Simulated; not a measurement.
Theory: DFT PBE, scalar-relativistic, plane waves, PAW. Settings: cutoff 420 eV, Γ-centred meshes spaced at most about 0.3 Å⁻¹, and about 0.25 Å⁻¹ or finer for metals (2π included), Gaussian smearing. No spin polarisation.

All energies are static (0 K, no zero-point motion).

Problem. Order these relaxed structures of Mg2ZnTeS2 by energy, lowest first, with the energy over the lowest of them.
A. Space group P3m1 (No. 156), trigonal, a = 4.133 Å, c = 10.277 Å. Mg on its first site has 1 S at 2.46 Å and 3 Te at 2.70 Å; around Zn lie 3 S at 2.48 Å and 1 Te at 2.65 Å; Te has 1 Zn at 2.65 Å and 3 Mg at 2.70 Å; S on its first site has 1 Mg at 2.46 Å and 3 Zn at 2.48 Å; 2 more sites not described.
B. Space group I4/mmm (No. 139), tetragonal, a = 3.804 Å, c = 17.002 Å. Mg has 1 S at 2.54 Å, 4 S at 2.69 Å and 1 Te at 3.05 Å; Zn has 4 Te at 2.69 Å and 2 S at 2.91 Å; around Te lie 4 Zn at 2.69 Å and 2 Mg at 3.05 Å; around S lie 1 Mg at 2.54 Å, 4 Mg at 2.69 Å and 1 Zn at 2.91 Å.

Solution. A (0 meV/atom), B (51 meV/atom). Counting S or Te atoms around Mg and Zn (for each partner element, those within 1.25 times its shortest distance or 1.15 times the sum of covalent radii, where it is the nearest in units of that sum or under 1.3; a plus sign parts groups by distance over the sum of covalent radii): A has Mg 4, Zn 4; B has Mg 6, Zn 4+2. Both come from invented guesses. The lowest form computed isn't among them: it has space group Cmc2_1 (No. 36), 25.2 Å³/atom and lies 86 meV/atom below the best shown.

Spin–orbit coupling, which can matter for Te, is left out. Cells relaxed within their symmetry can be saddle points. Some structure types and database cells were kept out of the candidates from the start, so a known form may be missing.
